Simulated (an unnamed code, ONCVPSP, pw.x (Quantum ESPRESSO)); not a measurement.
**Equation-of-state test of one ONCV potential (tungsten (W))**

ONCVPSP 4.0.1.1 (patched build) input, shortened (lines: element, Z, core and valence counts, functional; n l f; lmax; l rc ep ncon nbas qcut; lloc lpopt rc5 dvloc0; l nproj debl; icmod fcfact rcfact), PBE, scalar-relativistic:

```
  W 74.00   10    4        4      upf
    1    0    2.00
    2    0    2.00
    2    1    6.00
    3    0    2.00
    3    1    6.00
    3    2   10.00
    4    0    2.00
    4    1    6.00
    4    2   10.00
    4    3   14.00
    5    0    2.00
    5    1    6.00
    5    2    4.00
    6    0    2.00
    2
    0    1.85    0.00    3    7    5.70
    1    2.10    0.00    3    6    7.80
    2    1.60    0.00    4    8    5.90
    4    5    1.40    6.00
    0    2    0.70
    1    3    0.70
    2    2    3.40
    0    0.00    0.00
```

In the p channel the program set the typed energies aside and used -1.588, 0.250, 0.950 Ha.

Atomic tests: cutoffs needed: 14 Ha and 17 Ha (the cutoffs (Ha) at which the residual kinetic energy of the hardest occupied pseudo-wave falls to 1 and 0.1 mHa per electron); ghost test: no bound ghost flagged; no localised positive-energy state flagged; largest excitation error: -4.9 meV (all-electron minus pseudo) for 5s2 5p6 5d4 6s0, out of 4 test configurations.

Crystal test: fcc W in pw.x 7.5, no spin, 14³ k-points, Fermi–Dirac smearing 0.01 Ry, cutoffs 40/160 Ry. The reference is all-electron LAPW (unnamed code) with the same functional, mesh and smearing; V0 and B0 come from Birch–Murnaghan fits to the pressures at five volumes. Errors are pseudo minus all-electron; Δ is the rms difference of the E(V) curves that follow from these fits, minima aligned, over ±6 % about the mean V0. Mesh and smearing are coarse, so the numbers serve the comparison and aren't converged zero-temperature values; the lattice is a test structure that the element need not adopt.

All-electron: a0 = 4.039 Å (V0 = 16.47 Å³/atom), B0 = 280.9 GPa.

Question: How far does the potential miss the all-electron equation of state?

Answer: mean pressure error (GPa): -1.77; a0 (Å): 4.031; a0 error (%): -0.21; B0 error (%): +0.3; Δ (meV/atom): 6.4.

```csv
V (Å³/atom),P all-electron (GPa),P pseudo (GPa)
15.654,15.90,13.81
16.066,7.42,5.50
16.478,-0.06,-1.81
16.890,-6.66,-8.26
17.302,-12.47,-13.93
```

Question: At the middle volume, how do free energy and pressure move when the wave cutoff is lowered (ecutrho kept at four times it)?

Answer:

```
cutoff (Ry)  shift of F (meV/atom)  shift of P (GPa)
         18                +4041.0           -158.03
         24                 +533.7            -30.34
         32                  +19.3             -1.80
```

Input at the middle volume:

```
&control
  calculation='scf', prefix='x', pseudo_dir='./', outdir='./tmp', tstress=.true., disk_io='none'
/
&system
  ibrav=0, nat=1, ntyp=1, ecutwfc=40, ecutrho=160, nbnd=15,
  occupations='smearing', smearing='fd', degauss=0.01
/
&electrons
  conv_thr=1e-09, mixing_beta=0.4, electron_maxstep=70
/
ATOMIC_SPECIES
W 1.0 W.UPF
CELL_PARAMETERS angstrom
  0.00000000 2.01972156 2.01972156
  2.01972156 0.00000000 2.01972156
  2.01972156 2.01972156 0.00000000
ATOMIC_POSITIONS crystal
W 0.0000 0.0000 0.0000
K_POINTS automatic
14 14 14 0 0 0
```

```bash
pw.x < W.scf.in > W.scf.out
```

Lines of the output:

```
Message from routine setup:
     using ibrav=0 with symmetry is DISCOURAGED, use correct ibrav instead
     lattice parameter (alat)  =       5.3977  a.u.
     unit-cell volume          =     111.1991 (a.u.)^3
     number of electrons       =        14.00
     number of Kohn-Sham states=           15
     kinetic-energy cutoff     =      40.0000  Ry
     charge density cutoff     =     160.0000  Ry
     scf convergence threshold =      1.0E-09
     Exchange-correlation= PBE
     number of k points=   104  Fermi-Dirac smearing, width (Ry)=  0.0100
     iteration #  1     ecut=    40.00 Ry     beta= 0.40
     total energy              =    -137.94117706 Ry
     estimated scf accuracy    <       0.03786080 Ry
     iteration #  2     ecut=    40.00 Ry     beta= 0.40
     total energy              =    -137.94185860 Ry
     estimated scf accuracy    <       0.00555395 Ry
     iteration #  3     ecut=    40.00 Ry     beta= 0.40
     total energy              =    -137.94249417 Ry
     estimated scf accuracy    <       0.00033444 Ry
     iteration #  4     ecut=    40.00 Ry     beta= 0.40
     total energy              =    -137.94250937 Ry
     estimated scf accuracy    <       0.00000411 Ry
     iteration #  5     ecut=    40.00 Ry     beta= 0.40
     total energy              =    -137.94251045 Ry
     estimated scf accuracy    <       0.00000047 Ry
     iteration #  6     ecut=    40.00 Ry     beta= 0.40
     total energy              =    -137.94251051 Ry
     estimated scf accuracy    <          1.5E-09 Ry
     iteration #  7     ecut=    40.00 Ry     beta= 0.40
     the Fermi energy is    20.8949 ev
!    total energy              =    -137.94251051 Ry
     estimated scf accuracy    <          1.3E-10 Ry
     smearing contrib. (-TS)   =      -0.00527165 Ry
     The total energy is F=E-TS. E is the sum of the following terms:
     one-electron contribution =     -22.58662882 Ry
     hartree contribution      =      17.68379725 Ry
     xc contribution           =     -15.31122788 Ry
     ewald contribution        =    -117.72317940 Ry
     convergence has been achieved in   7 iterations
          total   stress  (Ry/bohr**3)                   (kbar)     P=      -18.15
     Message from routine punch:
     Nothing written, as per user request (disk_io='none')
```

The run at the middle volume (104 k-points, 7 iterations) took about 16 s on one core of a shared host (Neoverse-N1, 64 threads, 124 GiB, load 53).
